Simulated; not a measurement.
# ⁷³Ge nuclear quadrupole resonance in Ge2Pt

Cell: a structure deposited in the COD, ions relaxed with PBE at fixed cell.

Space group Pnnm (No. 58); a = 5.7790, b = 6.1970, c = 2.9140 Å.

```csv
site,Wyckoff,site symmetry,x,y,z
Ge,4g,..m,0.1657,0.6281,0.0000
Pt,2a,..2/m,0.0000,0.0000,0.0000
```

One atom of each set is listed.

Method: Kohn–Sham DFT, PBEsol, plane waves and PAW, scalar-relativistic, 420 eV cutoff, Γ-centred 8×8×16 k-points, Fermi–Dirac smearing 0.05 eV.

⁷³Ge: I = 9/2, Q = -196.0 mb (year-2017 value). Static lattice, zero field.

Question: Predict the zero-field ⁷³Ge lines of each site.

Answer: For I = 9/2 and η = 0 the lines are |C_Q|/24 times 1, 2, 3 and 4; η shifts the lowest up most.

```
site  atoms  V_zz (10²¹ V/m²)  C_Q (MHz)     η  line frequencies (MHz)
  Ge      4              9.55      -45.3  0.63  3.68, 4.98, 5.20, 7.29
```

The run finds no gap above 0.1 eV (a metal, or nearly one), so the gradients can move by 10 % or more with the k-mesh. Without spin–orbit coupling the gradients at and beside Pt can be off by some per cent, at some sites by more.

Run time: the run behind this (6 atoms in its input) took 24 s of wall time on one thread of AMD EPYC 9R45 (Zen 5), with a peak memory of 1.1 GiB. Launch command: `dft run input.yaml --threads 1 --pin off --max-ram 3072MiB --backend cpu --events-out ev --progress --plain --runs-dir out`. The host was shared, and the program was a development build.
